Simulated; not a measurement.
Molecular dynamics on a 2×2×2 supercell (16 atoms) of MgO (zincblende), relaxed with r2SCAN. Forces come from PBEsol: a Langevin thermostat at fixed volume, 800 K, steps of 1.5 fs. Classical nuclei, no spin polarisation; a few dozen steps show the first response, not equilibrium. The structure comes from a prototype and may be hypothetical.

```yaml
crystal:
  lattice:
    - [0.0, 4.5640113248, 4.5640113248]
    - [4.5640113248, 0.0, 4.5640113248]
    - [4.5640113248, 4.5640113248, 0.0]
  atoms:
    - { symbol: Mg, position: [0.0, 0.0, 0.0] }
    - { symbol: O, position: [0.125, 0.125, 0.125] }
    - { symbol: Mg, position: [0.0, 0.0, 0.5] }
    - { symbol: O, position: [0.125, 0.125, 0.625] }
    - { symbol: Mg, position: [0.0, 0.5, 0.0] }
    - { symbol: O, position: [0.125, 0.625, 0.125] }
    - { symbol: Mg, position: [0.0, 0.5, 0.5] }
    - { symbol: O, position: [0.125, 0.625, 0.625] }
    - { symbol: Mg, position: [0.5, 0.0, 0.0] }
    - { symbol: O, position: [0.625, 0.125, 0.125] }
    - { symbol: Mg, position: [0.5, 0.0, 0.5] }
    - { symbol: O, position: [0.625, 0.125, 0.625] }
    - { symbol: Mg, position: [0.5, 0.5, 0.0] }
    - { symbol: O, position: [0.625, 0.625, 0.125] }
    - { symbol: Mg, position: [0.5, 0.5, 0.5] }
    - { symbol: O, position: [0.625, 0.625, 0.625] }
kpoints:
  mp_grid: { grid: [4, 4, 4] }
hamiltonian:
  xc: pbesol
scf:
  occupations: { method: fermi_dirac, width: 0.069 }
md:
  ensemble: nvt_langevin
  temperature: 800
  timestep: 1.5
  n_steps: 30
  initial_velocities: maxwell_boltzmann
  seed: 9880
```

Command: `dft run input.yaml --threads 4 --pin off --max-ram 3686MiB --backend cpu --events-out ev --progress --plain --runs-dir out`.

| step | t (fs) | T (K) | free energy F from step 0 (meV/atom) | kinetic energy (meV/atom) | largest force (eV/Å) |
| --- | --- | --- | --- | --- | --- |
| 0 | 0 | 750 | 0.0 | 96.9 | 0.00 |
| 1 | 1.5 | 696 | 1.6 | 89.9 | 0.36 |
| 2 | 3 | 641 | 6.0 | 82.9 | 0.68 |
| 3 | 4.5 | 579 | 12.8 | 74.8 | 0.98 |
| 4 | 6 | 538 | 21.4 | 69.5 | 1.26 |
| 5 | 7.5 | 416 | 30.8 | 53.8 | 1.52 |
| 6 | 9 | 373 | 40.0 | 48.2 | 1.77 |
| 7 | 10.5 | 299 | 48.6 | 38.7 | 2.00 |
| 8 | 12 | 228 | 56.0 | 29.4 | 2.21 |
| 9 | 13.5 | 199 | 61.3 | 25.7 | 2.38 |
| 10 | 15 | 179 | 64.5 | 23.2 | 2.50 |
| 11 | 16.5 | 168 | 65.8 | 21.7 | 2.57 |
| 12 | 18 | 171 | 64.8 | 22.1 | 2.59 |
| 13 | 19.5 | 230 | 61.8 | 29.7 | 2.55 |
| 14 | 21 | 260 | 57.5 | 33.6 | 2.47 |
| 15 | 22.5 | 351 | 52.3 | 45.4 | 2.33 |
| 16 | 24 | 429 | 46.3 | 55.4 | 2.16 |
| 17 | 25.5 | 495 | 40.6 | 63.9 | 1.97 |
| 18 | 27 | 526 | 36.0 | 67.9 | 1.79 |
| 19 | 28.5 | 537 | 32.7 | 69.4 | 1.64 |
| 20 | 30 | 588 | 30.6 | 76.0 | 1.51 |
| 21 | 31.5 | 621 | 29.5 | 80.3 | 1.40 |
| 22 | 33 | 606 | 29.7 | 78.3 | 1.29 |
| 23 | 34.5 | 609 | 31.3 | 78.8 | 1.19 |
| 24 | 36 | 611 | 34.3 | 79.0 | 1.26 |
| 25 | 37.5 | 555 | 38.9 | 71.8 | 1.48 |
| 26 | 39 | 480 | 45.0 | 62.0 | 1.68 |
| 27 | 40.5 | 423 | 52.2 | 54.6 | 1.84 |
| 28 | 42 | 358 | 59.6 | 46.3 | 2.07 |
| 29 | 43.5 | 299 | 66.3 | 38.6 | 2.29 |
| 30 | 45 | 268 | 71.8 | 34.7 | 2.49 |

The temperature starts at 750 K, is lowest at step 11 (168 K, 16.5 fs) and ends at 268 K. The thermostat hasn't had time to restore it. The atoms start on their lattice sites with kinetic energy alone, so much of it first passes into potential energy. By the last step the atoms have moved 0.13 Å in the root mean square, the drift of the whole cell taken out, 0.25 Å at most.

Positions (Å) and forces (eV/Å) at step 30:
```
Mg  -0.084  -0.033   0.120     1.626   1.086  -1.548
O    1.261   1.022   1.134    -1.405   1.745  -0.572
Mg   2.292   2.354   0.052    -0.894  -1.182  -1.756
O    3.399   3.436   1.085    -0.865  -0.379   1.631
Mg   2.313   0.126   2.338     1.111  -1.280   0.347
O    3.523   1.261   3.502    -0.221  -0.744  -0.590
Mg   4.557   2.312   2.234     0.745   0.619   0.422
O    5.704   3.551   3.359    -0.027  -0.723   0.869
Mg  -0.080   2.178   2.218     0.282   0.558  -0.027
O    1.111   3.416   3.413    -1.648  -0.022  -0.638
Mg   2.027   4.530   2.203     1.926   0.662   0.463
O    3.372   5.668   3.354    -0.632   0.056   0.321
Mg   2.283   2.410   4.438     0.401  -0.565   1.319
O    3.393   3.436   5.666     0.687   0.465   0.582
Mg   4.527   4.629   4.559    -0.022  -0.144  -0.477
O    5.765   5.809   5.639    -1.064  -0.151  -0.345
```

Timing: the PBEsol dynamics run behind this (16 atoms in its input) took 6.7 min (wall time) on 4 threads (processor not recorded). The program was a development build.
